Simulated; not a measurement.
**GeBr2: what a guessed cell relaxes into**

Where does this trial cell of GeBr2 go when cell and atoms are let free?

Method: DFT PBE, scalar-relativistic, plane waves, PAW.

## (1) The structure to begin with

The structure is hexagonal, space group P6mm (No. 183). The conventional cell has a = 4.934 Å, b = 4.934 Å, c = 10.266 Å, α = 90.00°, β = 90.00°, γ = 120.00°. Ge (site symmetry 3m) has 2 Br at 2.15 to 2.85 Å and 3 Ge at 2.85 Å as nearest neighbours. Br (site symmetry 3m) has 1 Ge at 2.15 Å as nearest neighbours. Around Br (site symmetry 3m) lie 3 Br at 2.85 Å and 1 Ge at 2.85 Å.

Coordinates:

```cif
data_structure
_symmetry_space_group_name_H-M 'P6mm'
_symmetry_Int_Tables_number 183
_cell_length_a 4.9336
_cell_length_b 4.9336
_cell_length_c 10.2656
_cell_angle_alpha 90.000
_cell_angle_beta 90.000
_cell_angle_gamma 120.000
_cell_volume 216.39
loop_
_atom_site_label
_atom_site_type_symbol
_atom_site_symmetry_multiplicity
_atom_site_Wyckoff_symbol
_atom_site_fract_x
_atom_site_fract_y
_atom_site_fract_z
_atom_site_occupancy
Ge1 Ge 2 b 0.33333 0.66667 0.10466 1
Br1 Br 2 b 0.33333 0.66667 0.31406 1
Br2 Br 2 b 0.33333 0.66667 0.82673 1
```

Recipe of the guess: random cell by space group and Wyckoff sites (P6mm, No. 183). Its size is a rough estimate.

## (2) Probe: one point on a coarse mesh

File input.yaml:

```yaml
crystal:
  lattice:
    - [4.93358711, 0.0, 0.0]
    - [-2.46679355, 4.27261177, 0.0]
    - [0.0, 0.0, 10.26563081]
  atoms:
    - { symbol: Ge, position: [0.33333333, 0.66666667, 0.10466201] }
    - { symbol: Ge, position: [0.66666667, 0.33333333, 0.10466201] }
    - { symbol: Br, position: [0.33333333, 0.66666667, 0.31406324] }
    - { symbol: Br, position: [0.66666667, 0.33333333, 0.31406324] }
    - { symbol: Br, position: [0.33333333, 0.66666667, 0.82673341] }
    - { symbol: Br, position: [0.66666667, 0.33333333, 0.82673341] }
basis:
  ecutwfc: 420
kpoints:
  mp_grid: { grid: [6, 6, 2] }
hamiltonian:
  xc: pbe
scf:
  occupations: { method: gaussian, width: 0.1 }
  lower_state_search: "off"
output:
  forces: true
  stress: true
  eigenvalues: true
```

Run with:

```bash
$ dft run input.yaml --threads 1 --pin off --max-ram 2560MiB --backend cpu --events-out ev --progress --plain --runs-dir out
```

Further runs follow: rough relaxation on the coarse mesh; full relaxation.

Q: Predict the outcome of this session. Wanted: conventional cell; volume; energy over the elements; gap on the mesh.

As calculated:

```
                              quantity                                                                       value
symmetry at the end (tolerance 0.05 Å)                                                space group P6/mmm (No. 191)
                     conventional cell  a = 5.092 Å, b = 5.092 Å, c = 9.728 Å, α = 90.00°, β = 90.00°, γ = 120.00°
                                volume                                                               36.40 Å³/atom
              energy over the elements                                                               +0.19 eV/atom
                       gap on the mesh                                                                none (metal)
```

The symmetry goes from space group P6mm (No. 183) to space group P6/mmm (No. 191), and the volume per atom grows by 0.9 % from the first guess. With a positive formation energy it can't be a ground state. No finished test with a distortion of lower symmetry is shown, so the end may be a saddle point. Where a structure here is layered, its layers are held mostly by dispersion, which this level lacks, so their spacing and the stiffness across them are unreliable there.

Wall times with 6 atoms in the input, where recorded: PBE single point, 9 s; PBE cell relaxation (2 runs), 83 s to 3.4 min each. They ran on one thread of Intel Xeon at 2.7 GHz. The times give a sense of scale, and aren't a controlled comparison. The hosts were shared with other jobs. The program was a development build.
